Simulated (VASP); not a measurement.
Runs of VASP 6.6.1 on AlAs. It takes space group Pm-3m (No. 221, cubic). Conventional cell: a = 3.253 Å, b = 3.253 Å, c = 3.253 Å, α = 90.00°, β = 90.00°, γ = 90.00°. Around Al (site symmetry m-3m) lie 8 As at 2.82 Å. Around As (site symmetry m-3m) lie 8 Al at 2.82 Å. The cell was built by a generator and needn't be a form met in nature.

```tsv
level	spin	k mesh	smearing	exchange at q = 0	grid for exact exchange (PRECFOCK)	screening parameter	mesh quality	gap on the mesh (eV)	pressure (GPa)
PBE	collinear, zero start	6 × 6 × 6	fermi-dirac 0.02 eV	-	-	-	not flagged	none	2.0
PBE	off	6 × 6 × 6	fermi-dirac 0.02 eV	-	-	-	not flagged	none	2.0
HSE06	off	4 × 4 × 4	fermi-dirac 0.02 eV	truncated	Normal	0.2079 1/A	coarse	none	1.7
HSE06	off	4 × 4 × 4	methfessel-paxton 0.05 eV	truncated	Normal	0.2079 1/A	coarse	none	(a)
```

Alike in all rows: task single point; potentials or basis VASP PAW PBE potentials, release 64 (Al, As); cell as given; cutoff (eV) 520.

Fill in the values left out.

(a) 1.8.

Caveats: some runs use coarse meshes; the PAW data sets were made with another functional, which shifts forces and pressure a little (some runs).

A k mesh can miss the band edges, and the runs leave out spin-orbit coupling on As.

A gap of «none» marks a metal or a gap under the smearing width.

Wall-clock times with 2 atoms in the input: PBE single point (2 runs), 10 to 39 s each; HSE06 single point (2 runs), 3.5 to 3.8 min each. They ran on one MPI rank of AMD EPYC 7R43 (Zen 3). Launch command: `mpirun -np 1 vasp_std > vasp.out`. The times give a sense of scale, and aren't a controlled comparison. The hosts were shared, so the times are rough.
